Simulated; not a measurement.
Os, beta-Sn type: geometry optimisation

Level of theory: DFT, LDA (PW92), plane waves (420 eV) with PAW, scalar-relativistic. (PAW data from PBE, frozen cores regenerated.)

k-point mesh 14×14×9, Fermi-Dirac smearing 0.1 eV, no spin polarisation. Cell and atoms relax.

Starting structure:

```cif
data_structure
_symmetry_space_group_name_H-M 'P 1'
_symmetry_Int_Tables_number 1
_cell_length_a 3.6055
_cell_length_b 3.6055
_cell_length_c 3.6055
_cell_angle_alpha 97.454
_cell_angle_beta 97.454
_cell_angle_gamma 137.779
_cell_volume 29.38
loop_
_atom_site_label
_atom_site_type_symbol
_atom_site_fract_x
_atom_site_fract_y
_atom_site_fract_z
_atom_site_occupancy
Os1 Os 0.00000 0.00000 0.00000 1
Os2 Os 0.75000 0.25000 0.50000 1
```

The pressure at the start is 17.7 GPa. By how much does the volume change?

From 14.69 to 14.75 Å³ per atom, 0.4 %. The final cell has a = 2.740 Å, b = 7.953 Å, c = 2.708 Å.

The cell has left the beta-Sn structure type; it ends in Cmcm.

How much energy does the relaxation gain?

905.4 meV per atom.

The k-point mesh keeps fewer symmetry operations than the starting structure has, so the cell can leave it.

Run time: the run behind this (2 atoms in its input) took 2.2 min of wall time on 2 threads (processor not recorded). The program was a development build.
